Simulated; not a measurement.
## 4 guesses for ZrP3Os and where they end

Computed with DFT PBE, scalar-relativistic, plane waves, PAW. Settings: cutoff 420 eV, Γ-centred meshes spaced at most about 0.3 Å⁻¹, and about 0.25 Å⁻¹ or finer for metals (2π included), Gaussian smearing. Collinear spin in cells that started with moments and kept them past the coarse steps, no spin elsewhere.

Each guess was relaxed in cell and atoms at zero pressure, within the symmetry of its start. These are static total energies at zero pressure. Coordination counts P atoms around Os and Zr (those within 1.25 times the shortest such distance or 1.15 times the sum of covalent radii; the shortest distance is added where it is long for a bond).

```
guess    made from  start group  V start (Å³/atom)               end group  V end (Å³/atom)  coordination at the end  gap on mesh (eV)  largest moment (μB)  E over the lowest end (meV/atom)
    1  Er3InN type        Pm-3m               17.8  Pm-3m (antiperovskite)             23.8   Zr 6, Os 12 from 3.5 Å                 0                  2.9                              1206
    2  EuRh3C type        Pm-3m               16.5                       ?                ?                        ?                 ?                    ?                                 ?
    3  SrZrO3 type         P4mm               18.4                    P4mm             18.9               Zr 6, Os 4                 0                    -                                 0
    4  random cell       P4/mmm               22.6                  P4/mmm             25.2    Zr 8 from 3.5 Å, Os 2                 0                    -                               322
```

Guess 2 as it starts:

```xyz
5
Lattice="4.3510 0.0000 0.0000 0.0000 4.3510 0.0000 0.0000 0.0000 4.3510" Properties=species:S:1:pos:R:3 pbc="T T T"
Zr    0.0000    0.0000    0.0000
P     0.0000    2.1755    2.1755
P     2.1755    2.1755    0.0000
P     2.1755    0.0000    2.1755
Os    2.1755    2.1755    2.1755
```

**Question.** Fill in the missing row: what does this guess relax into, and where does it rank?

**Answer.** It ends in the antiperovskite type, space group Pm-3m (No. 221), with a = 4.596 Å, 19.4 Å³/atom and no gap, without spin. It lies 270 meV/atom over the lowest end, above guess 3 and below guess 4. Counting P atoms around Os and Zr, this end has Zr 12, Os 6 and the lowest (guess 3) has Zr 6, Os 4. The lowest (guess 3) holds P–P nets (shortest 2.38 Å); in this end the shortest P–P distance is 3.25 Å.

```
Zr P Os
1.0
     4.59588    0.00000    0.00000
     0.00000    4.59588    0.00000
     0.00000    0.00000    4.59588
Zr P Os
1 3 1
Direct
  0.00000 0.00000 0.00000
  0.00000 0.50000 0.50000
  0.50000 0.50000 0.00000
  0.50000 0.00000 0.50000
  0.50000 0.50000 0.50000
```

Formation energies are uncorrected and refer to the elements' standard structures at the same level. The references include black phosphorus.

**Question.** Is the lowest end bound against the elements?

**Answer.** No: its formation energy is +0.25 eV/atom. A positive value: parting into the elements would lower its energy.

These runs have no spin–orbit coupling, which can matter for Os. The reference form of P is held partly by dispersion forces, which this level lacks. The magnetic state reached may not be the lowest. Cells relaxed within their symmetry can be saddle points. A lower structure may well exist outside this small set. Some structure types and database cells were kept out of the candidates from the start, so a known form may be missing.

Time and hardware: 4 of the runs behind this (PBE cell relaxation; inputs of 5 atoms) took 22 s to 3 min of wall time each, on one thread of Intel Xeon Platinum 8259CL (Skylake/Cascade Lake). Launch command: `dft run input.yaml --threads 1 --pin off --max-ram 2560MiB --backend cpu --events-out ev --progress --plain --runs-dir out`. The hosts were shared with other jobs. The program was a development build.
